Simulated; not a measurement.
# TiS2: the cell at several levels of theory

Aim: relax a free-standing 1T monolayer of TiS2 with PBE, r2SCAN, PBEsol, LDA and HSE06 and see how far the functionals disagree on the cell. This is a trial cell built on a prototype, not taken from a measured structure, and it needn't be the compound's ground state.

Code: an electronic-structure code. PAW datasets, plane waves, zero pressure. Computed, not measured; no magnetism was allowed, and the structure may never have been made.

## Step 1: Starting point

The sheet's in-plane cell has a = 3.884 Å, b = 3.884 Å (γ = 120.0°), and its outermost atoms lie 3.16 Å apart along the normal. Near Ti stand 6 S at 2.74 Å; near S stand 3 Ti at 2.74 Å.

The structure in full:

```xyz
3
Lattice="3.8842 0.0000 0.0000 -1.9421 3.3638 0.0000 0.0000 0.0000 18.0000" Properties=species:S:1:pos:R:3 pbc="T T F"
Ti    0.0000    0.0000    9.0000
S     0.0000    2.2425   10.5783
S     1.9421    1.1213    7.4217
```
Periodic in the plane only; c spans the vacuum.

## Step 2: Relaxation with PBE

The input, input.yaml:

```yaml
crystal:
  lattice:
    - [3.88419416, 0.0, 0.0]
    - [-1.94209708, 3.3638108158, 0.0]
    - [0.0, 0.0, 18.0]
  atoms:
    - { symbol: Ti, position: [0.0, 0.0, 0.5] }
    - { symbol: S, position: [0.3333333333, 0.6666666667, 0.5876830998] }
    - { symbol: S, position: [0.6666666667, 0.3333333333, 0.4123169002] }
  periodic: [true, true, false]
kpoints:
  mp_grid: { grid: [12, 12, 1] }
hamiltonian:
  xc: pbe
scf:
  occupations: { method: fermi_dirac, width: 0.02 }
relax:
  f_tol: 0.005
  cell: {}
output:
  write_density: true
  write_potential: true
  elf: true
  volumetric_format: npy
```

Output:

```text
Warning: crystal.periodic: the lattice vector that does not repeat stood 0.000° off the slab's normal, 18.000 Å along it as the deck builds it. The run solves the slab on a vector along the normal, 30.113 Å long, with every atom where it was (on the deck's vector they left 14.84 Å outside them, and the widest stretch free of ions among them is 1.58 Å). A fractional position that the run reports is one of the run's cell, which starts as this one, and not of the deck's: it goes into a deck with that cell's vectors. The slab on that cell runs as it stands in a deck that lists each atom with its symbol and moment, types crystal.periodic and leaves out crystal.checkpoint, crystal.saddle_side, crystal.structure_sha256, crystal.space_group, crystal.setting, crystal.reduce_to_primitive, crystal.supercell, crystal.defects and each atom's wyckoff. Where those keys changed the vectors of the plane, lay the indices of each lattice_plane and lattice_line anew on these rows. Along the normal they count this vector already. An outside_sphere can name other atoms there (type this run's as sites). In the order of the run's atom list the slab is: crystal.lattice: [[3.88419416, 0.0, 0.0], [-1.94209708, 3.3638108158, 0.0], [0.0, -0.0, 30.1131831856]]; position: [0.0, 0.0, 0.2988724222387676]; position: [0.3333333332999999, 0.6666666666999999, 0.3512845430920268]; position: [0.6666666667, 0.3333333332999999, 0.2464603013855084];
crystal.periodic: the lattice vector that does not repeat stood 0.000° off the slab's normal, 18.000 Å along it as the deck builds it. The run solves the slab on a vector along the normal, 30.113 Å long, with every atom where it was (on the deck's vector they left 14.84 Å outside them, and the widest stretch free of ions among them is 1.58 Å). A fractional position that the run reports is one of the run's cell, which starts as this one, and not of the deck's: it goes into a deck with that cell's vectors. The slab on that cell runs as it stands in a deck that lists each atom with its symbol and moment, types crystal.periodic and leaves out crystal.checkpoint, crystal.saddle_side, crystal.structure_sha256, crystal.space_group, crystal.setting, crystal.reduce_to_primitive, crystal.supercell, crystal.defects and each atom's wyckoff. Where those keys changed the vectors of the plane, lay the indices of each lattice_plane and lattice_line anew on these rows. Along the normal they count this vector already. An outside_sphere can name other atoms there (type this run's as sites). In the order of the run's atom list the slab is: crystal.lattice: [[3.88419416, 0.0, 0.0], [-1.94209708, 3.3638108158, 0.0], [0.0, -0.0, 30.1131831856]]; position: [0.0, 0.0, 0.2988724222387676]; position: [0.3333333332999999, 0.6666666666999999, 0.3512845430920268]; position: [0.6666666667, 0.3333333332999999, 0.2464603013855084];
Engine: dft, x86_64-unknown-linux-gnu
Pseudopotentials: kind: paw
Pseudopotential: Ti, paw, valence charge 12, recommended cutoff 420 eV (normal), Ti.paw
Pseudopotential: S, paw, valence charge 6, recommended cutoff 420 eV (normal), S.paw
Functional definition: PBE
  parameter kappa = 0.804
  parameter beta = 0.06672455060314922
  exchange = pbe_x(kappa = kappa, mu = beta*pi^2/3)
  correlation = pbe_c(beta = beta)
Crystal: 3 atoms, lattice volume = 393.450 Å³
Basis set: ecut = 420 eV, 7757 PW (Γ), exchange–correlation on 54×54×432 points (8 copies of the dense FFT grid, shifted against one another)
Bands: 16, of which v1, the nominal top of the filled ones, is band 12 counted from 1 (11 counted from 0)
Symmetry: 12 space group operations
Space group: P-3m1 (ITA 164), of the structure as read, at distance tolerance 7.3e-5 Å
k-points: 19 of 144
Non-local potential: Ti, projectors of the file, l = 0: 3, l = 1: 2, l = 2: 3, l = 3: 1
Non-local potential: S, projectors of the file, l = 0: 2, l = 1: 2, l = 2: 2
PAW form: soft (Blöchl's): semilocal exchange-correlation on the pseudo side does not see the compensation charge
PAW one-centre angular grid: Ti, 590 points (default); XC on 64 Gauss nodes
PAW one-centre angular grid: S, 110 points (default); XC on 64 Gauss nodes
Initial density: superposition of atomic densities (neutral atoms: chi_scale 0, normalization atom), corrected by the library's trained network
Initial wavefunctions: pseudopotential atomic-orbital guess
Functional: x = pbe(κ = 0.804, μ = 0.2195149727645171), c = pbe(β = 0.06672455060314922)
SCF iter   1: F=—  HF=-4305.910296 eV  |F-HF|=—  |Δ(HF+E_count)|=         —  Δρ=2.15e-3  dr2=3.49e-2  ethr=1.77e-3  ⟨swp⟩=13.0  Hψ=2508  notcnv=0
preconditioner: auto → none  [insulator: Δε(μ)=0.324 eV  Ē_g=5.239 eV  σ=0.020 eV  W_gap=1.00  n_scr=16 (ndim 8)  ℏωp=7.5 eV  f_vac=0.769  D(μ)=0.00/eV (n_scr^D=0)  ε∞_Penn≈3.0]
SCF iter   2: F=—  HF=-4305.966208 eV  |F-HF|=—  |Δ(HF+E_count)|=   5.59e-2  Δρ=8.14e-3  dr2=6.06e-1  ethr=1.45e-4  ⟨swp⟩=4.7  Hψ=908  notcnv=0
SCF iter   3: F=—  HF=-4305.909698 eV  |F-HF|=—  |Δ(HF+E_count)|=   5.65e-2  Δρ=6.95e-4  dr2=6.61e-4  ethr=1.45e-4  ⟨swp⟩=4.1  Hψ=698  notcnv=0
SCF iter   4: F=—  HF=-4305.910306 eV  |F-HF|=—  |Δ(HF+E_count)|=   6.08e-4  Δρ=2.19e-4  dr2=2.55e-4  ethr=2.76e-6  ⟨swp⟩=3.6  Hψ=712  notcnv=0
SCF iter   5: F=—  HF=-4305.910408 eV  |F-HF|=—  |Δ(HF+E_count)|=   1.03e-4  Δρ=8.48e-5  dr2=6.59e-5  ethr=1.06e-6  ⟨swp⟩=2.1  Hψ=429  notcnv=0
SCF iter   6: F=—  HF=-4305.910487 eV  |F-HF|=—  |Δ(HF+E_count)|=   7.92e-5  Δρ=8.57e-6  dr2=3.91e-7  ethr=2.75e-7  ⟨swp⟩=2.3  Hψ=356  notcnv=0
SCF iter   7: F=—  HF=-4305.910488 eV  |F-HF|=—  |Δ(HF+E_count)|=   7.00e-7  Δρ=6.74e-6  dr2=4.44e-7  ethr=4.17e-10  ⟨swp⟩=13.2  Hψ=2918  notcnv=0
SCF iter   8: F=-4305.910488 eV  HF=-4305.910488 eV  |F-HF|=5.98e-8  |Δ(HF+E_count)|=   1.01e-8  Δρ=2.60e-6  dr2=6.72e-8  ethr=4.17e-10  ⟨swp⟩=10.2  Hψ=2385  notcnv=0
SCF 1 converged in 8 iterations: F = -4305.910488 eV  dr2 = 6.72e-8
relax step   1: F+E_penalty+E_count = -4305.91048803 eV  Δ(F+E_penalty+E_count) = +0.000e0 eV  max|allowed force component| = 2.383e0 eV/Å  Δτ_max = 0.0000 Å  P = -10.895 N/m  Ω = 393.450 Å³  fix = [c, alpha, beta]  reactions: c -0.000 N/m  (8 SCF iters, dr2 threshold 1.00e-7 eV, accepted)
Crystal: 3 atoms, lattice volume = 382.755 Å³
Basis set: ecut = 420 eV, 7493 PW (Γ), exchange–correlation on 54×54×432 points (8 copies of the dense FFT grid, shifted against one another)
Initial density: handed on by an earlier stage of this run
Initial wavefunctions: those handed on with the density
iter 1 solved again at ethr=7.59e-4 eV; its pass at ethr=3.10e-3 eV (dr2=1.82e-1 eV) is discarded
SCF iter   1: F=—  HF=-4306.870954 eV  |F-HF|=—  |Δ(HF+E_count)|=         —  Δρ=4.13e-3  dr2=1.91e-1  ethr=7.59e-4  ⟨swp⟩=2.1  Hψ=2945  notcnv=0
preconditioner: auto → none  [insulator: Δε(μ)=0.516 eV  Ē_g=5.685 eV  σ=0.020 eV  W_gap=1.00  n_scr=16 (ndim 8)  ℏωp=7.6 eV  f_vac=0.781  D(μ)=0.00/eV (n_scr^D=0)  ε∞_Penn≈2.8]
SCF iter   2: F=—  HF=-4306.977612 eV  |F-HF|=—  |Δ(HF+E_count)|=   1.07e-1  Δρ=1.17e-2  dr2=1.13e0  ethr=7.59e-4  ⟨swp⟩=3.6  Hψ=665  notcnv=0  recentre
SCF iter   3: F=—  HF=-4306.845304 eV  |F-HF|=—  |Δ(HF+E_count)|=   1.32e-1  Δρ=2.51e-3  dr2=5.16e-2  ethr=7.59e-4  ⟨swp⟩=3.2  Hψ=716  notcnv=0
SCF iter   4: F=—  HF=-4306.838503 eV  |F-HF|=—  |Δ(HF+E_count)|=   6.80e-3  Δρ=8.02e-4  dr2=1.53e-3  ethr=2.15e-4  ⟨swp⟩=2.4  Hψ=509  notcnv=0
SCF iter   5: F=—  HF=-4306.838698 eV  |F-HF|=—  |Δ(HF+E_count)|=   1.95e-4  Δρ=1.72e-4  dr2=2.51e-4  ethr=6.38e-6  ⟨swp⟩=3.3  Hψ=717  notcnv=0
SCF iter   6: F=—  HF=-4306.838624 eV  |F-HF|=—  |Δ(HF+E_count)|=   7.38e-5  Δρ=4.90e-5  dr2=1.94e-5  ethr=1.05e-6  ⟨swp⟩=3.1  Hψ=540  notcnv=0
SCF iter   7: F=—  HF=-4306.838621 eV  |F-HF|=—  |Δ(HF+E_count)|=   3.66e-6  Δρ=1.45e-5  dr2=2.22e-6  ethr=8.09e-8  ⟨swp⟩=2.7  Hψ=507  notcnv=0
SCF iter   8: F=-4306.838620 eV  HF=-4306.838620 eV  |F-HF|=5.17e-9  |Δ(HF+E_count)|=   3.23e-7  Δρ=2.01e-6  dr2=6.26e-9  ethr=1.25e-9  ⟨swp⟩=11.5  Hψ=2825  notcnv=0
SCF 2 converged in 8 iterations: F = -4306.838620 eV  dr2 = 6.26e-9
relax step   2: F+E_penalty+E_count = -4306.83862045 eV  Δ(F+E_penalty+E_count) = -9.281e-1 eV  max|allowed force component| = 1.150e0 eV/Å  Δτ_max = 0.1945 Å  P = -9.188 N/m  Ω = 382.755 Å³  energy of the carried Pulay correction = +5.338e-5 eV  fix = [c, alpha, beta]  reactions: c -0.000 N/m  (8 SCF iters, dr2 threshold 3.00e-7 eV, accepted)
Crystal: 3 atoms, lattice volume = 345.944 Å³
Basis set: ecut = 420 eV, 6641 PW (Γ), exchange–correlation on 54×54×432 points (8 copies of the dense FFT grid, shifted against one another)
iter 1 solved again at ethr=1.36e-3 eV; its pass at ethr=3.10e-3 eV (dr2=3.27e-1 eV) is discarded
SCF iter   1: F=—  HF=-4307.472843 eV  |F-HF|=—  |Δ(HF+E_count)|=         —  Δρ=5.29e-3  dr2=3.27e-1  ethr=1.36e-3  ⟨swp⟩=1.4  Hψ=3304  notcnv=0
preconditioner: auto → none  [insulator: Δε(μ)=0.451 eV  Ē_g=6.483 eV  σ=0.020 eV  W_gap=1.00  n_scr=16 (ndim 8)  ℏωp=8.0 eV  f_vac=0.786  D(μ)=0.00/eV (n_scr^D=0)  ε∞_Penn≈2.5]
SCF iter   2: F=—  HF=-4307.592765 eV  |F-HF|=—  |Δ(HF+E_count)|=   1.20e-1  Δρ=1.26e-2  dr2=1.18e0  ethr=1.36e-3  ⟨swp⟩=3.8  Hψ=661  notcnv=0  recentre
SCF iter   3: F=—  HF=-4307.417414 eV  |F-HF|=—  |Δ(HF+E_count)|=   1.75e-1  Δρ=1.98e-3  dr2=3.28e-2  ethr=1.36e-3  ⟨swp⟩=3.7  Hψ=746  notcnv=0
SCF iter   4: F=—  HF=-4307.412545 eV  |F-HF|=—  |Δ(HF+E_count)|=   4.87e-3  Δρ=8.00e-4  dr2=1.59e-3  ethr=1.37e-4  ⟨swp⟩=3.2  Hψ=632  notcnv=0
SCF iter   5: F=—  HF=-4307.412872 eV  |F-HF|=—  |Δ(HF+E_count)|=   3.27e-4  Δρ=4.18e-4  dr2=9.21e-4  ethr=6.62e-6  ⟨swp⟩=3.7  Hψ=715  notcnv=0
SCF iter   6: F=—  HF=-4307.412710 eV  |F-HF|=—  |Δ(HF+E_count)|=   1.61e-4  Δρ=9.92e-5  dr2=3.86e-5  ethr=3.84e-6  ⟨swp⟩=2.2  Hψ=473  notcnv=0
SCF iter   7: F=—  HF=-4307.412738 eV  |F-HF|=—  |Δ(HF+E_count)|=   2.81e-5  Δρ=2.02e-5  dr2=1.82e-6  ethr=1.61e-7  ⟨swp⟩=2.7  Hψ=550  notcnv=0
SCF iter   8: F=-4307.412738 eV  HF=-4307.412738 eV  |F-HF|=7.77e-8  |Δ(HF+E_count)|=   9.60e-8  Δρ=4.81e-6  dr2=9.09e-8  ethr=1.25e-9  ⟨swp⟩=14.2  Hψ=3121  notcnv=0
SCF 3 converged in 8 iterations: F = -4307.412738 eV  dr2 = 9.09e-8
relax step   3: F+E_penalty+E_count = -4307.41273839 eV  Δ(F+E_penalty+E_count) = -5.741e-1 eV  max|allowed force component| = 7.472e-1 eV/Å  Δτ_max = 0.1393 Å  P = -2.730 N/m  Ω = 345.944 Å³  energy of the carried Pulay correction = +2.489e-4 eV  fix = [c, alpha, beta]  reactions: c -0.000 N/m  (8 SCF iters, dr2 threshold 3.00e-7 eV, accepted)
[... 14 lines left out ...]
relax step   4: F+E_penalty+E_count = -4307.64107839 eV  Δ(F+E_penalty+E_count) = -2.283e-1 eV  max|allowed force component| = 4.152e-1 eV/Å  Δτ_max = 0.1000 Å  P = -1.217 N/m  Ω = 320.385 Å³  energy of the carried Pulay correction = +3.966e-4 eV  fix = [c, alpha, beta]  reactions: c -0.000 N/m  (9 SCF iters, dr2 threshold 3.00e-7 eV, accepted)
[... 11 lines left out ...]
relax step   5: F+E_penalty+E_count = -4307.68487087 eV  Δ(F+E_penalty+E_count) = -4.379e-2 eV  max|allowed force component| = 1.832e-1 eV/Å  Δτ_max = 0.1047 Å  P = +0.472 N/m  Ω = 297.956 Å³  energy of the carried Pulay correction = +5.353e-4 eV  fix = [c, alpha, beta]  reactions: c +0.000 N/m  (6 SCF iters, dr2 threshold 3.00e-7 eV, accepted)
[... 11 lines left out ...]
relax step   6: F+E_penalty+E_count = -4307.69307521 eV  Δ(F+E_penalty+E_count) = -8.204e-3 eV  max|allowed force component| = 7.082e-3 eV/Å  Δτ_max = 0.0279 Å  P = +0.138 N/m  Ω = 303.223 Å³  energy of the carried Pulay correction = +5.019e-4 eV  fix = [c, alpha, beta]  reactions: c +0.000 N/m  (6 SCF iters, dr2 threshold 3.00e-7 eV, accepted)
[... 11 lines left out ...]
relax step   7: F+E_penalty+E_count = -4307.69325186 eV  Δ(F+E_penalty+E_count) = -1.767e-4 eV  max|allowed force component| = 8.567e-3 eV/Å  Δτ_max = 0.0030 Å  P = -0.033 N/m  Ω = 304.464 Å³  energy of the carried Pulay correction = +4.941e-4 eV  fix = [c, alpha, beta]  reactions: c -0.000 N/m  (6 SCF iters, dr2 threshold 2.75e-8 eV, accepted)
[... 9 lines left out ...]
relax step   8: F+E_penalty+E_count = -4307.69325968 eV  Δ(F+E_penalty+E_count) = -7.822e-6 eV  max|allowed force component| = 1.207e-4 eV/Å  Δτ_max = 0.0005 Å  P = -0.001 N/m  Ω = 304.379 Å³  energy of the carried Pulay correction = +4.947e-4 eV  fix = [c, alpha, beta]  reactions: c -0.000 N/m  (5 SCF iters, dr2 threshold 4.59e-9 eV, accepted)
Basis set: ecut = 420 eV, 5933 PW (Γ), exchange–correlation on 48×48×432 points (8 copies of the dense FFT grid, shifted against one another)
Initial wavefunctions: pseudopotential atomic-orbital guess (no wavefunctions were taken with the density)
iter 1 solved again at ethr=3.62e-7 eV; its pass at ethr=3.10e-3 eV (dr2=8.68e-5 eV) is discarded
SCF iter   1: F=—  HF=-4307.692015 eV  |F-HF|=—  |Δ(HF+E_count)|=         —  Δρ=8.86e-5  dr2=2.68e-6  ethr=3.62e-7  ⟨swp⟩=5.4  Hψ=4056  notcnv=0
preconditioner: auto → LDOS  [insulator: Δε(μ)=0.065 eV  Ē_g=6.875 eV  σ=0.020 eV  W_gap=0.66  n_scr=16 (ndim 8)  ℏωp=8.5 eV  f_vac=0.776  D(μ)=0.52/eV (n_scr^D=4)  ε∞_Penn≈2.5  β→1.0]
SCF iter   2: F=—  HF=-4307.692120 eV  |F-HF|=—  |Δ(HF+E_count)|=   1.06e-4  Δρ=2.04e-5  dr2=1.19e-6  ethr=1.12e-8  ⟨swp⟩=3.2  Hψ=635  notcnv=0
SCF iter   3: F=—  HF=-4307.692120 eV  |F-HF|=—  |Δ(HF+E_count)|=   9.38e-8  Δρ=2.08e-5  dr2=2.11e-6  ethr=4.95e-9  ⟨swp⟩=2.5  Hψ=583  notcnv=0
SCF iter   4: F=—  HF=-4307.692120 eV  |F-HF|=—  |Δ(HF+E_count)|=   1.51e-7  Δρ=7.43e-6  dr2=2.04e-7  ethr=4.95e-9  ⟨swp⟩=2.2  Hψ=399  notcnv=0
SCF iter   5: F=—  HF=-4307.692120 eV  |F-HF|=—  |Δ(HF+E_count)|=   1.03e-8  Δρ=9.25e-7  dr2=5.14e-9  ethr=8.49e-10  ⟨swp⟩=2.8  Hψ=597  notcnv=0
SCF iter   6: F=—  HF=-4307.692120 eV  |F-HF|=—  |Δ(HF+E_count)|=   1.04e-9  Δρ=2.23e-7  dr2=5.65e-11  ethr=2.14e-11  ⟨swp⟩=3.0  Hψ=622  notcnv=0
SCF iter   7: F=—  HF=-4307.692120 eV  |F-HF|=—  |Δ(HF+E_count)|=  4.45e-10  Δρ=7.16e-8  dr2=1.77e-11  ethr=1.00e-12  ⟨swp⟩=11.3  Hψ=2816  notcnv=0
SCF iter   8: F=-4307.692120 eV  HF=-4307.692120 eV  |F-HF|=1.82e-12  |Δ(HF+E_count)|=  7.28e-12  Δρ=1.06e-8  dr2=4.58e-13  ethr=1.00e-12  ⟨swp⟩=7.0  Hψ=1483  notcnv=0
SCF 9 converged in 8 iterations: F = -4307.692120 eV  dr2 = 4.58e-13
relax step   9: F+E_penalty+E_count = -4307.69212000 eV  Δ(F+E_penalty+E_count) = +1.140e-3 eV  max|allowed force component| = 2.571e-4 eV/Å  Δτ_max = 0.0000 Å  P = +0.004 N/m  Ω = 304.379 Å³  fix = [c, alpha, beta]  reactions: c +0.000 N/m  stress off target by 4.19e-3 N/m on what of the cell is left free  SCF on the basis re-selected at this cell (its energy is not comparable with the rows above)  (8 SCF iters)
basis re-selected at this cell: Δ(F+E_penalty+E_count) = +1.140e-3 eV, ΔP = +0.005 N/m vs the last step (what re-selecting the basis moved, of the pressure what is left beyond the Pulay correction that the steps carried, after the strain that the cell walked since its last selection, with what the two solves' SCF thresholds leave and, on support functions, any second-order correction that the steps lacked; it is no measure of the basis error at this ecutwfc). The dense FFT grid was sized anew with the basis: this SCF ran on 24×24×216 points, the steps before it on 27×27×216, so part of this shift can come from that change (see relax.cell in the input reference). This SCF's stress stands 4.19e-3 N/m from its target on what of the cell is left free (relax.cell.stress_2d_tol is 5.00e-2 N/m) and its largest allowed force component is 2.57e-4 eV/Å (relax.f_tol is 5.00e-3 eV/Å): within both
SCF converged after 8 iterations
Free energy (F): -4307.692120 eV
Harris-Foulkes:  -4307.692120 eV  (|F-HF|=1.82e-12)
Internal energy: -4307.691390 eV  (E = F + TS)
E sigma→0 (E₀):  -4307.691755 eV
Entropy (-TS):   -0.000730 eV (-0.243 meV/atom)
Fermi energy:    -5.761276 eV
--- Per-component energies (eV) ---
  E_band       = -541.017408
  E_kinetic    = 484.621328
  E_local      = -33351.373730  (includes V_loc(G=0)·N_el)
  E_nonlocal   = 62.567921
  E_hartree    = 16369.426796
  E_xc         = -292.136873
  E_vxc        = -297.334209  (∫ρ·V_xc dr)
  E_paw        = -2246.697793  (= ΣΔE_a)
  E_vpaw       = -178.352394  (= ΣTr[D̂ρ^β])
  E_aug_tail   = 0.000134  (compensation charges beyond the density's cutoff)
  E_ewald      = 14665.900828
  E_smearing   = -0.000730  (= −TS)
  E_closure    = 0.000000  (closes the sum)
  Σ components = -4307.692120   (vs F -4307.692120, Δ=0.00e0)
--- Forces (eV/Å), atoms counted from 1 ---
  atom   1  Ti     0.00000000    -0.00000000     0.00000000
  atom   2  S     -0.00000000    -0.00000000     0.00025708
  atom   3  S     -0.00000000     0.00000000    -0.00025708
  max |Σ_I F_I| component: 1.85e-17 eV/Å
--- 2D stress c σ (N/m, compression-positive) ---
        0.004185       0.000000       0.000000
       -0.000000       0.004185       0.000000
        0.000000       0.000000       0.000000
  P = ½ c Tr σ = 0.0042 N/m
--- Band table (eV; the first three rows and the last of 19) ---
  k-point 0: bands = ["-63.4945", "-39.7254", "-39.6733", "-39.6733", "-19.3191", "-18.0923", "-10.3547", "-8.5693", "-8.5693", "-7.1894", "-5.7863", "-5.7863", "-5.3588", "-5.3588", "-4.7070", "-2.1867"]
  k-point 1: bands = ["-63.4938", "-39.7238", "-39.6819", "-39.6753", "-19.2392", "-18.0673", "-10.2631", "-8.8174", "-8.5403", "-6.9864", "-6.4803", "-6.1817", "-5.1870", "-4.9788", "-4.5509", "-2.4811"]
  k-point 2: bands = ["-63.4916", "-39.7193", "-39.7050", "-39.6806", "-19.0107", "-17.9976", "-10.0041", "-9.2670", "-8.4722", "-7.5898", "-6.7396", "-6.6616", "-5.2437", "-4.5624", "-4.2815", "-2.9032"]
  k-point 18: bands = ["-63.4815", "-39.7604", "-39.7604", "-39.6974", "-17.6290", "-17.6290", "-9.9401", "-9.9401", "-9.8082", "-8.4195", "-8.1818", "-8.1818", "-4.6910", "-4.1989", "-4.1989", "-2.5964"]
  the weakly bound empty levels are not read free of the cell's end (no_gap_told)
--- Relaxed structure (8 steps of the walk, 8 accepted, 1 SCFs on fresh bases) ---
  F+E_penalty+E_count = -4307.69212000 eV   max|allowed force component| = 2.571e-4 eV/Å   (the final SCF, on the basis selected at the relaxed cell)
  cell:  # Å, volume = 304.3790 Å³
    - [3.4163605739053815, 3.402962071873986e-35, -6.3188861938898915e-80]
    - [-1.7081802869526908, 2.9586550454896443, -1.380797670243056e-79]
    - [-4.8988739915441043e-79, -1.5189410123967608e-78, 30.1131831856]
  atoms:
    - { symbol: Ti, position: [-2.454935102944769e-34, -1.025808130317723e-34, 0.2988724222387676] }
    - { symbol: S, position: [0.33333333333333337, 0.6666666666666667, 0.34595905506737507] }
    - { symbol: S, position: [0.6666666666666666, 0.33333333333333326, 0.2517857894101601] }
```

Wall time 15 s (1 × NVIDIA H100 80GB HBM3 with 2 threads of AMD EPYC 7R13 (Zen 3), shared host); peak host memory 1.3 GiB.

Ionic steps:

```tsv
step	energy change (meV/atom)	largest force (eV/Å)	area (Å²/atom)
1	0.0	2.3827	4.355
2	-309.4	1.1500	4.237
3	-500.7	0.7472	3.829
4	-576.9	0.4152	3.546
5	-591.5	0.1832	3.298
6	-594.2	0.0071	3.356
7	-594.3	0.0086	3.370
8	-594.3	0.0001	3.369
9	-593.9	0.0003	3.369
```

The table lists every geometry solved, with passes on a fresh basis, whose energies don't compare exactly with the rows above.

|  | before | after | change |
| --- | --- | --- | --- |
| a (Å) | 3.884 | 3.416 | -12.04 % |
| area (Å²/atom) | 4.355 | 3.369 | -22.64 % |
| shortest distance (Å) | 2.742 | 2.429 | -11.42 % |
| thickness (Å) | 3.157 | 2.836 | -0.321 Å |

Density in a lattice plane of the grid's cell (edges 3.42 and 30.11 Å, at 0.333 of the third edge), which holds S.

Values in e/Å³, 12 rows by 6 columns:
```
0.00 0.00 0.00 0.00 0.00 0.00
0.00 0.00 0.00 0.00 0.00 0.00
0.00 0.00 0.00 0.00 0.00 0.00
0.00 0.00 0.00 0.00 0.00 0.00
0.00 0.00 0.00 0.00 0.00 0.00
0.00 0.00 0.00 0.00 0.00 0.00
0.00 0.00 0.00 0.00 0.00 0.00
0.34 0.57 0.34 0.11 0.06 0.11
0.34 0.11 0.34 1.13 0.08 1.13
0.00 0.00 0.00 0.00 0.00 0.00
0.00 0.00 0.00 0.00 0.00 0.00
0.00 0.00 0.00 0.00 0.00 0.00
```
Columns run along the first of these edges and rows up along the second, over one cell in 6 and 12 even steps from the bottom left corner. Atoms in the plane (fractional): S at (0.67, 0.25).

ELF in the same plane.

Ten even steps from '0' (0.00) to '9' (0.85):
```
000000
000000
000000
000000
000000
000000
000000
000000
000000
000000
000000
131000
898202
010343
818808
101787
000000
000000
000000
000000
```
Columns run along the first of these edges and rows up along the second, over one cell in 6 and 20 even steps from the bottom left corner. Atoms in the plane (fractional): S at (0.67, 0.25).

Both are smooth fields of the valence electrons: close to the nuclei they are not physical.

The highest ELF values outside the cores: 0.93 beside S, off the lines to its neighbours, 0.9 Å from S; 0.88 on the S–Ti line, 0.9 Å from S.

[end of part 1 of 3]
